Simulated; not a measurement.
# Fe4N (Pm-3m): equation of state

Aim: the bulk modulus of Fe4N (Pm-3m) from energies at several volumes around the relaxed one.

Computed with an electronic-structure code (DFT PBE, scalar-relativistic, plane waves, PAW, unless a step's input says otherwise).

### 1 The structure to begin with

Symmetry: Pm-3m, No. 221, cubic system. Conventional cell: a = 3.787 Å, b = 3.787 Å, c = 3.787 Å, α = 90.00°, β = 90.00°, γ = 90.00°. Fe (site symmetry 4/mmm) is surrounded by 2 N at 1.89 Å. Fe (site symmetry m-3m) is surrounded by 12 Fe at 2.68 Å. Around N (site symmetry m-3m) lie 6 Fe at 1.89 Å.

Coordinates:

```
Fe N
1.0
     3.78738    0.00000    0.00000
     0.00000    3.78738    0.00000
     0.00000    0.00000    3.78738
Fe N
4 1
Direct
  0.50000 0.00000 0.00000
  0.00000 0.50000 0.00000
  0.00000 0.00000 0.50000
  0.50000 0.50000 0.50000
  0.00000 0.00000 0.00000
```

This cell comes from an earlier session at PBE: 10.865 Å³/atom at 0.03 GPa, on a 10×10×10 mesh.

Volume factors to run: 0.980, 1.020, 0.960, 1.040.

### 2 Scaling the volume by 0.980

File input.yaml:

```yaml
crystal:
  lattice:
    - [3.7619620632, 0.0, 0.0]
    - [0.0, 3.7619620632, 0.0]
    - [0.0, 0.0, 3.7619620632]
  atoms:
    - { symbol: Fe, position: [0.5, 0.0, 0.0], spin: 2.38 }
    - { symbol: Fe, position: [0.0, 0.5, 0.0], spin: 2.38 }
    - { symbol: Fe, position: [0.0, 0.0, 0.5], spin: 2.38 }
    - { symbol: Fe, position: [0.5, 0.5, 0.5], spin: 3.29 }
    - { symbol: "N", position: [0.0, 0.0, 0.0] }
basis:
  ecutwfc: 420
  ecutrho_ratio: 4
kpoints:
  mp_grid: { grid: [10, 10, 10] }
hamiltonian:
  xc: pbe
scf:
  occupations: { method: gaussian, width: 0.05 }
output:
  forces: true
  stress: true
  eigenvalues: true
  populations: true
magnetization:
  spin_polarized: true
```

On the command line:

```
$ dft run input.yaml --threads 2 --pin off --max-ram 5120MiB --backend cpu --events-out ev --progress --plain --runs-dir out
```

The program printed:

```text
Warning: RAYON_NUM_THREADS=2 ignored (pool sized by the plan → 2); use --threads N
Engine: dft, aarch64-unknown-linux-gnu
Pseudopotentials: kind: paw
Pseudopotential: Fe, paw, valence charge 16, recommended cutoff 420 eV (normal), Fe.paw
Pseudopotential: N, paw, valence charge 5, recommended cutoff 420 eV (normal), N.paw
Functional definition: PBE
  parameter kappa = 0.804
  parameter beta = 0.06672455060314922
  exchange = pbe_x(kappa = kappa, mu = beta*pi^2/3)
  correlation = pbe_c(beta = beta)
Crystal: 5 atoms, lattice volume = 53.241 Å³
Basis set: ecut = 420 eV, 1021 PW (Γ), exchange–correlation on 54×54×54 points (8 copies of the dense FFT grid, shifted against one another)
Bands: 48, of which v1, the nominal top of the filled ones, is band 35 counted from 1 (34 counted from 0)
Symmetry: 48 space group operations
Space group: Pm-3m (ITA 221), of the structure as read, at distance tolerance 3.8e-5 Å
Magnetic group: BNS 221.92 (UNI 1594), of the structure as read, at distance tolerance 3.8e-5 Å
k-points: 56 of 1000
Non-local potential: Fe, projectors of the file, l = 0: 3, l = 1: 2, l = 2: 3, l = 3: 1
Non-local potential: N, projectors of the file, l = 0: 2, l = 1: 2, l = 2: 1
PAW form: soft (Blöchl's): semilocal exchange-correlation on the pseudo side does not see the compensation charge
PAW one-centre angular grid: Fe, 590 points (default); XC on 64 Gauss nodes
PAW one-centre angular grid: N, 110 points (default); XC on 64 Gauss nodes
Initial density: superposition of atomic densities (chi_scale 0.1, normalization cell, long waves kept (reshape's long-wave potential 0.01 eV rms))
Starting moments: Σ|m| = 10.43 μB on 4 of 5 sites
Initial wavefunctions: pseudopotential atomic-orbital guess
Functional: x = pbe(κ = 0.804, μ = 0.2195149727645171), c = pbe(β = 0.06672455060314922)
iter 1 solved again at ethr=3.06e-3 eV; its pass at ethr=3.10e-3 eV (dr2=2.11e0 eV) is discarded
SCF iter   1: F=—  HF=-18303.538346 eV  |F-HF|=—  |Δ(HF+E_count)|=         —  Δρ=6.39e-2 (↑3.51e-2 ↓6.39e-2)  dr2=2.11e0  dr2_m=6.87e-1  M=9.974 μB ∫|m|=10.137 μB  β_m=0.30  ethr=3.06e-3  ⟨swp⟩=1.1  Hψ=23606  notcnv=0
Mixer restart at iter 1: flushing history
preconditioner: auto → Kerker (q_TF=auto, 2.849 Å⁻¹)  [metal: Δε(μ)=0.002 eV  Ē_g=8.526 eV  σ=0.050 eV  W_gap=0.02  n_scr=18 (ndim 8)  ℏωp=31.0 eV  f_vac=0.000  D(μ)=5.46/eV (n_scr^D=80)]
spin=Collinear: Kerker preconditioning applied to the charge; magnetization (m = ρ↑ − ρ↓) channel mixes plain (no charge-response kernel on spin).
SCF iter   2: F=—  HF=-18303.754437 eV  |F-HF|=—  |Δ(HF+E_count)|=   2.16e-1  Δρ=3.38e-2 (↑3.30e-2 ↓3.38e-2)  dr2=2.83e-1  dr2_m=4.44e-1  M=10.064 μB ∫|m|=10.264 μB  β_m=0.47  ethr=3.06e-3  ⟨swp⟩=2.1  Hψ=6880  notcnv=0  defer=1
SCF iter   3: F=—  HF=-18305.437018 eV  |F-HF|=—  |Δ(HF+E_count)|=    1.68e0  Δρ=1.30e-2 (↑1.30e-2 ↓7.67e-3)  dr2=7.96e-2  dr2_m=3.50e-2  M=9.922 μB ∫|m|=10.204 μB  β_m=0.54  ethr=4.09e-4  ⟨swp⟩=3.0  Hψ=10781  notcnv=0  defer=309
SCF iter   4: F=—  HF=-18305.973667 eV  |F-HF|=—  |Δ(HF+E_count)|=   5.37e-1  Δρ=9.66e-3 (↑5.93e-3 ↓9.66e-3)  dr2=8.49e-2  dr2_m=9.42e-3  M=9.861 μB ∫|m|=10.191 μB  β_m=0.75  ethr=1.15e-4  ⟨swp⟩=2.7  Hψ=9201  notcnv=0  defer=443
SCF iter   5: F=—  HF=-18306.078473 eV  |F-HF|=—  |Δ(HF+E_count)|=   1.05e-1  Δρ=5.77e-3 (↑4.65e-3 ↓5.77e-3)  dr2=3.97e-2  dr2_m=4.03e-3  M=9.791 μB ∫|m|=10.141 μB  β_m=0.87  ethr=1.15e-4  ⟨swp⟩=2.4  Hψ=8211  notcnv=0  defer=446
SCF iter   6: F=—  HF=-18306.100133 eV  |F-HF|=—  |Δ(HF+E_count)|=   2.17e-2  Δρ=3.20e-3 (↑3.20e-3 ↓1.94e-3)  dr2=7.44e-3  dr2_m=3.29e-4  M=9.722 μB ∫|m|=10.084 μB  β_m=0.77  ethr=5.75e-5  ⟨swp⟩=2.4  Hψ=9522  notcnv=0  defer=446
SCF iter   7: F=—  HF=-18306.097500 eV  |F-HF|=—  |Δ(HF+E_count)|=   2.63e-3  Δρ=1.17e-3 (↑5.44e-4 ↓1.17e-3)  dr2=7.26e-4  dr2_m=1.02e-4  M=9.732 μB ∫|m|=10.096 μB  β_m=0.85  ethr=1.08e-5  ⟨swp⟩=2.0  Hψ=9212  notcnv=0  defer=448
SCF iter   8: F=—  HF=-18306.097872 eV  |F-HF|=—  |Δ(HF+E_count)|=   3.72e-4  Δρ=5.74e-4 (↑2.55e-4 ↓5.74e-4)  dr2=2.69e-4  dr2_m=2.17e-5  M=9.731 μB ∫|m|=10.096 μB  β_m=0.93  ethr=1.05e-6  ⟨swp⟩=2.1  Hψ=7289  notcnv=0  defer=448
SCF iter   9: F=—  HF=-18306.097893 eV  |F-HF|=—  |Δ(HF+E_count)|=   2.07e-5  Δρ=1.26e-4 (↑1.19e-4 ↓1.26e-4)  dr2=1.75e-5  dr2_m=1.15e-7  M=9.730 μB ∫|m|=10.096 μB  β_m=0.94  ethr=3.90e-7  ⟨swp⟩=2.0  Hψ=8584  notcnv=0  defer=448
SCF iter  10: F=—  HF=-18306.098017 eV  |F-HF|=—  |Δ(HF+E_count)|=   1.24e-4  Δρ=9.17e-5 (↑4.99e-5 ↓9.17e-5)  dr2=7.28e-6  dr2_m=3.74e-7  M=9.730 μB ∫|m|=10.096 μB  β_m=0.97  ethr=2.54e-8  ⟨swp⟩=2.0  Hψ=7611  notcnv=0  defer=448
SCF iter  11: F=—  HF=-18306.098017 eV  |F-HF|=—  |Δ(HF+E_count)|=   8.39e-8  Δρ=2.64e-5 (↑2.64e-5 ↓1.74e-5)  dr2=4.49e-7  dr2_m=5.72e-8  M=9.730 μB ∫|m|=10.096 μB  β_m=0.90  ethr=1.05e-8  ⟨swp⟩=1.9  Hψ=6287  notcnv=0  defer=448
SCF iter  12: F=—  HF=-18306.098017 eV  |F-HF|=—  |Δ(HF+E_count)|=   1.71e-7  Δρ=5.27e-6 (↑3.23e-6 ↓5.27e-6)  dr2=1.65e-8  dr2_m=2.78e-9  M=9.730 μB ∫|m|=10.096 μB  β_m=0.95  ethr=6.51e-10  ⟨swp⟩=2.6  Hψ=9437  notcnv=0  defer=448
SCF iter  13: F=-18306.098017 eV  HF=-18306.098017 eV  |F-HF|=8.33e-9  |Δ(HF+E_count)|=   1.19e-9  Δρ=3.50e-6 (↑1.16e-6 ↓3.50e-6)  dr2=1.04e-8  dr2_m=8.99e-10  M=9.730 μB ∫|m|=10.096 μB  ethr=2.39e-11  ⟨swp⟩=6.9  Hψ=17593  notcnv=0
SCF 1 converged in 13 iterations: F = -18306.098017 eV  dr2 = 1.04e-8
SCF converged after 13 iterations
Magnetization: 9.7298 μB (39.3649 up, 29.6351 down)
Absolute magnetization: 10.0962 μB (∫|ρ↑−ρ↓|, with the PAW one-centre terms)
Spin contamination: 0.1289 ħ² per cell (⟨S²⟩ above its minimum at these occupations)
Per-site moments (μB) at R_I (Å): [(2.098581008220553, 0.7759046755350001), (2.0985810082205556, 0.7759046755350001), (2.098581008220551, 0.7759046755350001), (2.974842012492214, 1.0972949152502929), (0.03509991181246576, 0.7759046755350001)]
Free energy (F): -18306.098017 eV
Harris-Foulkes:  -18306.098017 eV  (|F-HF|=8.33e-9)
Internal energy: -18306.091640 eV  (E = F + TS)
E sigma→0 (E₀):  -18306.094828 eV
Entropy (-TS):   -0.006377 eV (-1.275 meV/atom)
Fermi energy:    17.528570 eV
--- Per-component energies (eV) ---
  E_band       = -903.022937
  E_kinetic    = 1530.129345
  E_local      = -8905.497760  (includes V_loc(G=0)·N_el)
  E_nonlocal   = 927.031097
  E_hartree    = 3721.740920
  E_xc         = -529.941067
  E_vxc        = -681.492927  (∫ρ·V_xc dr)
  E_paw        = -5594.788571  (= ΣΔE_a)
  E_vpaw       = -1216.671795  (= ΣTr[D̂ρ^β])
  E_aug_tail   = 0.003113  (compensation charges beyond the density's cutoff)
  E_ewald      = -9454.768717
  E_smearing   = -0.006377  (= −TS)
  E_closure    = -0.000000  (closes the sum)
  Σ components = -18306.098017   (vs F -18306.098017, Δ=0.00e0)
--- Forces (eV/Å), atoms counted from 1 ---
  atom   1  Fe    -0.00000000    -0.00000000     0.00000000
  atom   2  Fe     0.00000000    -0.00000000     0.00000000
  atom   3  Fe     0.00000000     0.00000000    -0.00000000
  atom   4  Fe     0.00000000    -0.00000000    -0.00000000
  atom   5  N     -0.00000000     0.00000000     0.00000000
  max |Σ_I F_I| component: 2.31e-28 eV/Å
--- Stress (GPa, compression-positive) ---
        3.686678       0.000000       0.000000
       -0.000000       3.686678      -0.000000
        0.000000       0.000000       3.686678
  P = ⅓ Tr σ = 3.6867 GPa (36.867 kbar)
--- Band table (eV; the first three rows and the last of 112) ---
  k-point 0 ↑: bands = ["-71.1602", "-70.9101", "-70.8720", "-70.8720", "-37.2307", "-37.2307", "-37.2307", "-37.1570", "-37.1570", "-37.1570", "-36.8381", "-36.8381", "-36.8381", "-36.8255", "-36.8255", "-36.8255", "-0.2821", "10.4149", "12.3566", "12.3566", "12.3566", "12.7310", "12.7310", "12.9232", "12.9232", "12.9232", "14.7125", "14.7125", "14.7125", "15.6442", "15.6442", "16.2803", "16.2803", "16.6093", "16.6093", "16.6093", "16.6946", "16.7977", "16.7977", "16.7977", "19.8025", "22.1764", "22.1764", "22.1764", "25.0344", "25.0344", "29.9473", "29.9473"]
  k-point 1 ↑: bands = ["-71.1601", "-70.9093", "-70.8729", "-70.8720", "-37.2288", "-37.2288", "-37.2282", "-37.1572", "-37.1572", "-37.1567", "-36.8386", "-36.8386", "-36.8382", "-36.8290", "-36.8266", "-36.8266", "-0.2322", "10.4620", "12.0184", "12.1610", "12.1610", "12.7906", "12.8042", "12.9603", "13.1257", "13.1257", "14.6672", "14.7560", "14.7560", "15.6599", "15.7080", "16.2567", "16.3035", "16.6094", "16.6196", "16.6196", "16.6522", "16.6912", "16.6912", "16.7976", "19.8791", "21.6932", "22.3324", "22.3324", "25.0646", "25.6453", "29.5109", "29.6610"]
  k-point 2 ↑: bands = ["-71.1598", "-70.9072", "-70.8753", "-70.8720", "-37.2238", "-37.2238", "-37.2215", "-37.1581", "-37.1581", "-37.1558", "-36.8401", "-36.8401", "-36.8386", "-36.8385", "-36.8294", "-36.8294", "-0.0966", "10.4365", "11.5379", "11.8583", "11.8583", "12.9183", "12.9569", "13.0679", "13.4526", "13.4526", "14.5381", "14.8684", "14.8684", "15.7003", "15.7036", "16.1867", "16.2738", "16.4184", "16.4184", "16.5357", "16.6097", "16.6521", "16.6521", "16.7974", "20.0805", "20.9548", "22.7418", "22.7418", "25.1620", "26.8334", "28.5698", "29.0025"]
  k-point 55 ↓: bands = ["-68.2214", "-68.2214", "-68.2214", "-67.7328", "-34.9255", "-34.6350", "-34.6350", "-34.2724", "-34.2724", "-34.2724", "-34.0897", "-34.0897", "-34.0897", "-33.8266", "-33.8266", "-33.8266", "1.6683", "9.4622", "9.4622", "9.4622", "14.0263", "15.3866", "15.3866", "15.3866", "16.8812", "16.8812", "16.8812", "17.0204", "17.0204", "17.0204", "17.3351", "17.3351", "18.8997", "18.8997", "18.8997", "19.1506", "19.1506", "19.1506", "19.4211", "19.4211", "21.2872", "21.2872", "21.2872", "24.0008", "27.9291", "27.9291", "27.9291", "28.0467"]
--- Löwdin populations: 5 sites ---
  site symbol       q [e]    m [muB]
     0     Fe     15.6123     2.2857
     1     Fe     15.6123     2.2857
     2     Fe     15.6123     2.2857
     3     Fe     15.6253     3.0001
     4      N      5.7050     0.0848
  spilling = 0.012070 (of n_electrons = 69.000000)
```

It took 32 s on 2 threads of Arm Neoverse N1, shared host; peak memory 0.56 GiB.

This gives: volume 10.648 Å³/atom, pressure 3.69 GPa, a metal on this mesh, moments in the atoms' spheres Fe 2.10, 2.97 μB.

(Part 1 of 3 ends here.)
